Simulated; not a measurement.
Method: DFT PBE, scalar-relativistic, plane waves, PAW. Settings: cutoff 420 eV, Γ-centred meshes spaced at most about 0.3 Å⁻¹, and about 0.25 Å⁻¹ or finer for metals (2π included), Gaussian smearing. No spin polarisation.

These are static total energies at zero pressure.

Two relaxed structures of LaAl3N2:

A.

```cif
data_structure
_symmetry_space_group_name_H-M 'Cm'
_symmetry_Int_Tables_number 8
_cell_length_a 8.8807
_cell_length_b 4.0756
_cell_length_c 6.4620
_cell_angle_alpha 90.000
_cell_angle_beta 121.147
_cell_angle_gamma 90.000
_cell_volume 200.17
loop_
_atom_site_label
_atom_site_type_symbol
_atom_site_symmetry_multiplicity
_atom_site_Wyckoff_symbol
_atom_site_fract_x
_atom_site_fract_y
_atom_site_fract_z
_atom_site_occupancy
La1 La 2 a 0.06360 0.00000 0.58708 1
Al1 Al 2 a 0.11056 0.50000 0.22545 1
Al2 Al 2 a 0.39227 0.50000 0.94846 1
Al3 Al 2 a 0.78105 0.50000 0.16363 1
N1 N 2 a 0.77861 0.00000 0.13309 1
N2 N 2 a 0.37389 0.00000 0.94229 1
```

B.

```cif
data_structure
_symmetry_space_group_name_H-M 'I4mm'
_symmetry_Int_Tables_number 107
_cell_length_a 3.9711
_cell_length_b 3.9711
_cell_length_c 12.1693
_cell_angle_alpha 90.000
_cell_angle_beta 90.000
_cell_angle_gamma 90.000
_cell_volume 191.91
loop_
_atom_site_label
_atom_site_type_symbol
_atom_site_symmetry_multiplicity
_atom_site_Wyckoff_symbol
_atom_site_fract_x
_atom_site_fract_y
_atom_site_fract_z
_atom_site_occupancy
La1 La 2 a 0.00000 0.00000 0.13071 1
Al1 Al 4 b 0.00000 0.50000 0.37931 1
Al2 Al 2 a 0.50000 0.50000 0.22598 1
N1 N 2 a 0.00000 0.00000 0.39148 1
N2 N 2 a 0.50000 0.50000 0.40833 1
```

Question: Which is lower in energy, and by how much?

Answer: B is lower, by 7 meV/atom. A has space group Cm (No. 8), 16.7 Å³/atom and no gap on its mesh; B has space group I4mm (No. 107), 16.0 Å³/atom and no gap. Counting N atoms around Al and La (those within 1.25 times the shortest such distance or 1.15 times the sum of covalent radii, 1.27 where that leaves under three; a plus sign parts nearer from farther groups; a slash parts the counts of unlike sites), A has La 2, Al 2/3 and B has La 1+1, Al 1/4. The denser one is the lower, and pressure would at first widen the difference. In A, La has 1 N at 2.51 Å, 1 N at 2.71 Å, 10 Al at 3.19–3.58 Å, 2 N at 3.64 Å, 4 N at 4.03–4.13 Å, 2 La at 4.08 Å and 1 Al at 4.08 Å; Al on its first site has 2 N at 1.87–1.95 Å, 5 Al at 2.69–2.74 Å, 3 La at 3.29–3.45 Å and 2 N at 3.37 Å; around N on its first site lie 2 Al at 1.87–1.92 Å, 2 Al at 2.05 Å and 1 La at 2.71 Å; 3 more sites not described. In B, La has 1 N at 2.71 Å, 4 Al at 3.04 Å, 1 N at 3.17 Å, 8 Al at 3.62–3.65 Å and 4 La at 3.97 Å; Al on a site of symmetry 2mm has 4 N at 1.99–2.02 Å and 6 Al at 2.72–2.81 Å; N on its first site is surrounded by 4 Al at 1.99 Å, 4 N at 2.82 Å and 1 La at 3.17 Å; 2 more sites not described. Both come from invented guesses. The lowest form computed isn't among them: it has space group P3m1 (No. 156), 15.1 Å³/atom and lies 210 meV/atom below the best shown.

For metals, differences of a few meV/atom aren't resolved. Cells relaxed within their symmetry can be saddle points. Some types were kept out of the candidates beforehand, so the set may lack a known form.
